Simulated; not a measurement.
Method: DFT PBE, scalar-relativistic, plane waves, PAW. All cells share a 420 eV cutoff and Γ-centred k meshes spaced at most about 0.3 Å⁻¹ (2π included). No spin polarisation.

Temperature and zero-point effects are left out.

Compare these two cells of Mg₅CdTe₆, each relaxed at this level.

A.

```cif
data_structure
_symmetry_space_group_name_H-M 'P-4m2'
_symmetry_Int_Tables_number 115
_cell_length_a 4.6198
_cell_length_b 4.6198
_cell_length_c 19.5475
_cell_angle_alpha 90.000
_cell_angle_beta 90.000
_cell_angle_gamma 90.000
_cell_volume 417.19
loop_
_atom_site_label
_atom_site_type_symbol
_atom_site_symmetry_multiplicity
_atom_site_Wyckoff_symbol
_atom_site_fract_x
_atom_site_fract_y
_atom_site_fract_z
_atom_site_occupancy
Mg1 Mg 2 e 0.00000 0.00000 0.83141 1
Mg2 Mg 2 f 0.50000 0.50000 0.66568 1
Mg3 Mg 1 d 0.00000 0.00000 0.50000 1
Cd1 Cd 1 b 0.50000 0.50000 0.00000 1
Te1 Te 2 g 0.50000 0.00000 0.58284 1
Te2 Te 2 g 0.50000 0.00000 0.25145 1
Te3 Te 2 g 0.00000 0.50000 0.08627 1
```

B.

```cif
data_structure
_symmetry_space_group_name_H-M 'P-3m1'
_symmetry_Int_Tables_number 164
_cell_length_a 4.2573
_cell_length_b 4.2573
_cell_length_c 20.7419
_cell_angle_alpha 90.000
_cell_angle_beta 90.000
_cell_angle_gamma 120.000
_cell_volume 325.57
loop_
_atom_site_label
_atom_site_type_symbol
_atom_site_symmetry_multiplicity
_atom_site_Wyckoff_symbol
_atom_site_fract_x
_atom_site_fract_y
_atom_site_fract_z
_atom_site_occupancy
Mg1 Mg 2 c 0.00000 0.00000 0.33454 1
Mg2 Mg 2 c 0.00000 0.00000 0.83110 1
Mg3 Mg 1 b 0.00000 0.00000 0.50000 1
Cd1 Cd 1 a 0.00000 0.00000 0.00000 1
Te1 Te 2 d 0.33333 0.66667 0.91276 1
Te2 Te 2 d 0.33333 0.66667 0.25189 1
Te3 Te 2 d 0.33333 0.66667 0.58275 1
```

Question: Which would you expect to be lower, and how large is the difference?

Answer: A is lower, by 77 meV/atom. A has Mg and Cd ordered on zinc blende sites, space group P-4m2 (No. 115), 34.8 Å³/atom and a gap of 1.90 eV on its mesh; B has Mg and Cd ordered on nickel arsenide sites, space group P-3m1 (No. 164), 27.1 Å³/atom and a gap of 0.48 eV. Counting Te atoms around Cd and Mg (those within 1.25 times the shortest such distance or 1.15 times the sum of covalent radii, 1.27 where that leaves under three), A has Mg 4, Cd 4 and B has Mg 6, Cd 6. The lower one is the more open, so pressure narrows the difference. Both come from invented guesses.

These runs have no spin–orbit coupling, which can matter for Te. Kohn–Sham gaps at this level usually fall short of measured ones. The missing spin–orbit coupling can work the other way here. Cells relaxed within their symmetry can be saddle points.
